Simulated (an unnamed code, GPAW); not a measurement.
## A script for Te2Pt (GLLB-SC)

These are simulated results from GPAW 26.7.0, not measurements. The cell was built from a prototype and was relaxed with r2SCAN in plane waves (unnamed code). It may be hypothetical. It is a single sheet, repeated along a and b, with vacuum along c. All runs are without spin polarisation.

The sheet's in-plane cell has a = 3.983 Å, b = 3.983 Å (γ = 120.0°), and its outermost atoms lie 2.79 Å apart along the normal. Pt is surrounded by 6 Te at 2.69 Å; Te is surrounded by 3 Pt at 2.69 Å.

GLLB-SC is a model potential. Its fundamental gap is the Kohn-Sham gap plus a derivative discontinuity, which the script evaluates at the band edges among the listed k points. Its total energy isn't variational and serves nothing here.

Input script:

```python
import json
from ase import Atoms
from gpaw import GPAW, PW, FermiDirac

atoms = Atoms(['Pt', 'Te', 'Te'],
              cell=[[3.98339531, 0.0, 0.0], [-1.99169765, 3.44972153, 0.0], [0.0, 0.0, 30.52658753]],
              scaled_positions=[[0.0, 0.0, 0.294824962], [0.333333333, 0.666666667, 0.340599299], [0.666666667, 0.333333333, 0.249050624]],
              pbc=True)
calc = GPAW(mode=PW(400), xc='GLLBSC', kpts={'size': (6, 6, 1), 'gamma': True},
            occupations=FermiDirac(0.02), maxiter=100, legacy_gpaw=True, txt='gpaw.txt')
atoms.calc = calc
res = {'energy': atoms.get_potential_energy(force_consistent=True)}
res['electrons'] = calc.get_number_of_electrons()
res['k'] = calc.get_ibz_k_points().tolist()
res['levels'] = [calc.get_eigenvalues(kpt=i).tolist() for i in range(len(res['k']))]
points = [[0.0, 0.0, 0.0], [0.5, 0.0, 0.0], [0.333333, 0.333333, 0.0], [0.242188, 0.242188, 0.0], [0.2, 0.0, 0.0]]
bands = calc.fixed_density(kpts=points, symmetry='off', nbands=round(res['electrons']) // 2 + 6, convergence={'bands': -2}, txt='bands.txt')
res['points'] = [bands.get_eigenvalues(kpt=i).tolist() for i in range(len(points))]
homo, lumo = bands.get_homo_lumo()
potential = calc.hamiltonian.xc.response.calculate_discontinuity_potential(homo, lumo)
res['discontinuity'] = bands.hamiltonian.xc.response.calculate_discontinuity(potential)
json.dump(res, open('results.json', 'w'))
print('free energy (eV):', round(res['energy'], 5))
```

Command: `python run.py`.

The log gpaw.txt, trimmed of paths, versions and times, then the last line on the terminal. An iter line gives the energy in eV and the logarithms of the changes of orbitals (plane waves alone) and density (c: converged):

```
___ ___ ___ _ _ _
 |   |   |_  | | | |

 | | | | | . | | | |

 |__ |  _|___|_____|  26.7.0
 |___|_|

Input parameters:
  kpts: {gamma: True,
         size: (6, 6, 1)}
  maxiter: 100
  mode: {ecut: 400.0,
         name: pw}
  occupations: {fixmagmom: False,
                name: fermi-dirac,
                width: 0.02}
  xc: GLLBSC

System changes: positions, numbers, cell, pbc, initial_charges, initial_magmoms

Initialize ...

species:
  Pt:
    name:    Platinum
    Z:       78.0
    valence: 16
    core:    62
    charge:  0.0  # [|e|]
    compensation charges:
      type: gauss
      rc: 0.41  # [Å]
      lmax: 2
    cutoffs:
      filter: 2.26  # [Å]
      core: 2.26  # [Å]
    projectors
    | kind |    occ | energy [eV] | rcut [Å] |

    |------|--------|-------------|----------|

    |   6s |  1.000 |      -8.677 |    1.307 |

    |   5p |  6.000 |     -58.996 |    1.371 |

    |   6p |  0.000 |      -2.754 |    1.371 |

    |   5d |  9.000 |      -9.406 |    1.307 |

    |    s |        |      18.535 |    1.307 |

    |    d |        |      17.806 |    1.307 |

    Using partial waves for Pt as LCAO basis

  Te:
    name:    Tellurium
    Z:       52.0
    valence: 6
    core:    46
    charge:  0.0  # [|e|]
    compensation charges:
      type: gauss
      rc: 0.36  # [Å]
      lmax: 2
    cutoffs:
      filter: 2.09  # [Å]
      core: 3.17  # [Å]
    projectors
    | kind |    occ | energy [eV] | rcut [Å] |

    |------|--------|-------------|----------|

    |   5s |  2.000 |     -17.259 |    1.180 |

    |   5p |  4.000 |      -8.515 |    1.196 |

    |    s |        |       9.952 |    1.180 |

    |    p |        |      18.697 |    1.196 |

    |    d |        |       0.000 |    1.238 |

    Using partial waves for Te as LCAO basis

Reference energy: -869661.962083  # eV

Spin-paired calculation

Convergence criteria:
 Maximum [total energy] change in last 3 cyles: 0.0005 eV / valence electron
 Maximum integral of absolute [dens]ity change: 0.0001 electrons / valence electron
 Maximum integral of absolute [eigenst]ate change: 4e-08 eV^2 / valence electron
 Maximum number of scf [iter]ations: 100
 (Square brackets indicate name in SCF output, whereas a 'c' in
 the SCF output indicates the quantity has converged.)

Symmetries present (total): 2

  ( 1  1  0)  ( 1  0  0)
  ( 0 -1  0)  ( 0  1  0)
  ( 0  0  1)  ( 0  0  1)

36 k-points: 6 x 6 x 1 Monkhorst-Pack grid + [1/12,1/12,0.000000]
13 k-points in the irreducible part of the Brillouin zone
       k-points in crystal coordinates                weights
   0:     0.00000000    0.00000000    0.00000000          1/36
   1:     0.16666667   -0.33333333    0.00000000          2/36
   2:     0.16666667   -0.16666667    0.00000000          4/36
   3:     0.16666667    0.00000000    0.00000000          2/36
   4:     0.33333333   -0.33333333    0.00000000          4/36
   5:     0.33333333   -0.16666667    0.00000000          4/36
   6:     0.33333333    0.00000000    0.00000000          2/36
   7:     0.33333333    0.33333333    0.00000000          2/36
   8:     0.33333333    0.50000000    0.00000000          4/36
   9:     0.50000000    0.00000000    0.00000000          1/36
          ...
  12:     0.50000000    0.50000000    0.00000000          2/36

Wave functions: Plane wave expansion
  Cutoff energy: 400.000 eV
  Number of coefficients (min, max): 7554, 7707
  Pulay-stress correction: 0.000000 eV/Ang^3 (de/decut=0.000000)
  Using FFTW library
  ScaLapack parameters: grid=1x1, blocksize=None
  Wavefunction extrapolation:
    Improved wavefunction reuse through dual PAW basis

Occupation numbers: Fermi-Dirac:
  width: 0.0200  # eV

Eigensolver
   Davidson(niter=2)

Densities:
  Coarse grid: 20*20*144 grid
  Fine grid: 40*40*288 grid
  Total Charge: 0.000000

Density mixing:
  Method: separate
  Backend: msr1
  Linear mixing parameter: 0.05
  old densities: 10
  Width of damping distribution: 1.1
  Damping of long wavelength oscillations: 20

Hamiltonian:
  XC and Coulomb potentials evaluated on a 40*40*288 grid
  Using the GLLBSC Exchange-Correlation functional
  External potential:
    NoExternalPotential

XC parameters: GLLBSC functional being used consists of
  -----------------------------------------------------------------------
  | Weight | Module     | Description                                   |

  -----------------------------------------------------------------------
  |  1.000 | SCREENING  | GGA_X_PBE_SOL with 2 nearest neighbor stencil |

  |  1.000 | RESPONSE   | eps=0.0500 eV                                 |

  |  1.000 | XC         | GGA_C_PBE_SOL with 2 nearest neighbor stencil |

  -----------------------------------------------------------------------

Total number of cores used: 1

Number of atoms: 3
Number of atomic orbitals: 20
Number of bands in calculation: 20
Number of valence electrons: 28
Bands to converge: occupied

... initialized

Initializing position-dependent things.

Density initialized from atomic densities
Creating initial wave functions:
  20 bands from LCAO basis set
Positions:
   0 Pt     0.000000    0.000000    9.000000    ( 0.0000,  0.0000,  0.0000)
   1 Te     0.000000    2.299814   10.397334    ( 0.0000,  0.0000,  0.0000)
   2 Te     1.991698    1.149907    7.602666    ( 0.0000,  0.0000,  0.0000)

Unit cell:
           periodic     x           y           z      points  spacing
  1. axis:    yes    3.983395    0.000000    0.000000    20     0.1725
  2. axis:    yes   -1.991698    3.449722    0.000000    20     0.1725
  3. axis:    yes    0.000000    0.000000   30.526588   144     0.2120

  Lengths:   3.983395   3.983395  30.526588
  Angles:   90.000000  90.000000 120.000000

Effective grid spacing dv^(1/3) = 0.1938

iter:   1   -15.935948
iter:   2   -15.878997   -0.60  -1.22
iter:   3   -15.613695   -1.41  -1.24
iter:   4   -15.391271   -1.60  -1.42
iter:   5   -15.333160   -1.91  -1.68
iter:   6   -15.327724   -2.15  -1.77
iter:   7   -15.346419   -2.46  -2.01
iter:   8   -15.419636   -2.50  -2.06
iter:   9   -15.406592   -3.01  -2.63
iter:  10   -15.408010c  -3.26  -2.59
iter:  11   -15.437497   -3.42  -2.66
iter:  12   -15.430760   -3.78  -2.85
iter:  13   -15.430426c  -4.03  -3.70
iter:  14   -15.431999c  -4.28  -3.86
iter:  15   -15.432488c  -4.52  -3.85
iter:  16   -15.442338c  -4.75  -3.88
iter:  17   -15.436539c  -5.01  -3.80
iter:  18   -15.438785c  -5.24  -4.01c
iter:  19   -15.437320c  -5.48  -4.00
iter:  20   -15.440915c  -5.69  -4.23c
iter:  21   -15.439911c  -5.98  -4.51c
iter:  22   -15.440213c  -6.22  -5.02c
iter:  23   -15.440301c  -6.47  -5.09c
iter:  24   -15.440403c  -6.71  -5.47c
iter:  25   -15.440601c  -6.95  -5.54c
iter:  26   -15.440508c  -7.21  -5.66c
iter:  27   -15.440548c  -7.43c -5.91c

Converged after 27 iterations.

Energy contributions relative to reference atoms: (reference = -869661.962083)

Kinetic:        +56.604649
Potential:      -53.751853
External:        +0.000000
XC:             -16.296724
Entropy (-ST):   -0.000000
Local:           -1.996619
SIC:             +0.000000
--------------------------
Free energy:    -15.440548
Extrapolated:   -15.440548

GLLBSC response reference energy: -2.95615 eV (from HOMO)

Showing only first 2 kpts
 Kpt  Band  Eigenvalues  Occupancy
  0    12     -2.95616    2.00000
  0    13     -2.95615    2.00000
  0    14     -0.69830    0.00000
  0    15     -0.69824    0.00000

  1    12     -4.48843    2.00000
  1    13     -3.43046    2.00000
  1    14     -2.01814    0.00000
  1    15     -1.68413    0.00000

Fermi level: -2.52519

Gap: 0.913 eV
Transition (v -> c):
  (s=0, k=0, n=13, [0.00, 0.00, 0.00]) -> (s=0, k=2, n=14, [0.17, -0.17, 0.00])
Direct/indirect transitions are different
Direct gap: 1.262 eV
Transition at: (s=0, k=2, n=13, [0.17, -0.17, 0.00])

free energy (eV): -15.44055
```

The gap in the log is over the mesh alone; results.json adds the listed points. GLLB-SC gives a gap of 0.90 eV (0.632 eV Kohn-Sham over the listed points plus 0.270 eV discontinuity). On the same cell, plane-wave PBE (unnamed code, 12×12×1 k points and the special points) gives a gap of 0.71 eV and r2SCAN a gap of 0.86 eV; on shared hosts these took about 20 and 51 core-seconds on the 3-atom cell. Spin-orbit coupling, left out in all these runs, can cut or reorder the gap by tenths of an eV, up to about 1 eV with Pb or Bi.

No spin-orbit coupling is included; it can move band edges with weight on the heavy atoms by tenths of an eV.
